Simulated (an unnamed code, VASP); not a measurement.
# Two plane-wave programs on BeTe

Contents of INCAR:

```
SYSTEM = BeTe
  PREC = Accurate
  ENCUT = 520
  EDIFF = 1E-6
  ISMEAR = 0
  SIGMA = 0.1
  LREAL = .FALSE.
  LASPH = .TRUE.
  NELM = 100
  ALGO = Fast
  ISIF = 2
  LWAVE = .FALSE.
  LCHARG = .FALSE.
  NBANDS = 16
```

File KPOINTS:

```
Automatic mesh
0
G
  6 4 6
  0 0 0
```

Contents of POSCAR:

```
BeTe
1.0
    3.9540986422      0.0000000000      0.0000000000
    0.0000000000      5.5919399268      0.0000000000
    0.0000000000      0.0000000000      3.8966448076
Be Te
2 2
Direct
    0.0000000000      0.0000000000      0.0000000000
    0.5000000000      0.5000000000      0.5000000000
    0.0000000000      0.2500000000      0.5000000000
    0.5000000000      0.7500000000      0.0000000000
```

Input for the unnamed code:

```yaml
crystal:
  lattice:
    - [3.9540986422, 0.0, 0.0]
    - [0.0, 5.5919399268, 0.0]
    - [0.0, 0.0, 3.8966448076]
  atoms:
    - { symbol: Be, position: [0.0, 0.0, 0.0] }
    - { symbol: Be, position: [0.5, 0.5, 0.5] }
    - { symbol: Te, position: [0.0, 0.25, 0.5] }
    - { symbol: Te, position: [0.5, 0.75, 0.0] }
basis:
  ecutwfc: 420
kpoints:
  mp_grid: { grid: [6, 4, 6] }
hamiltonian:
  xc: lda
scf:
  occupations: { method: gaussian, width: 0.1 }
output:
  forces: true
  stress: true
  eigenvalues: true
```

The cell comes from a database or a generator and needn't be the stable form of this composition.

Alike in both runs: task single point; functional LDA; k mesh 6 × 4 × 6; occupations gaussian, width 0.1 eV; no spin polarisation.

|  | VASP | unnamed code |
| --- | --- | --- |
| version | VASP 6.6.1 | unnamed code |
| potentials or method | VASP PAW LDA potentials, release 64 (Be, Te) | scalar-relativistic, plane waves, PAW |
| plane-wave cutoff (eV) | 520 | 420 |
| valence electrons in the cell | 16 | 36 |

|  | VASP | unnamed code | unnamed code less VASP |
| --- | --- | --- | --- |
| gap on the k mesh at the Fermi level (eV) | 1.72 | 1.74 | +0.020 |
| least direct gap on the mesh (eV) | 1.76 | 1.78 | +0.019 |
| pressure (GPa) | 0.0 | -0.3 | -0.28 |
| largest component of the traceless stress (GPa) | 1.18 | 1.17 | -0.013 |
| rms of the force components (eV/Å) | 0.043 | 0.042 | -0.0012 |

Atom by atom the forces differ by 0.001 eV/Å (rms over components). The two sets of potentials don't hold the same shells in valence.

Caveats: spin-orbit coupling is left out, which moves the levels of the heavy elements. A k mesh can miss the band edges.

How long it took:

- unnamed code: 2.7 s of wall time on 4 threads of an Intel Xeon at 2.7 GHz, started by `dft run input.yaml --threads 4 --pin off --max-ram 8192MiB --backend cpu --events-out ev --progress --plain --runs-dir out`.

Each time is that of a single run on a host shared with other jobs, which can slow it. A time includes anything else that the run computed. The unnamed code was a development build.
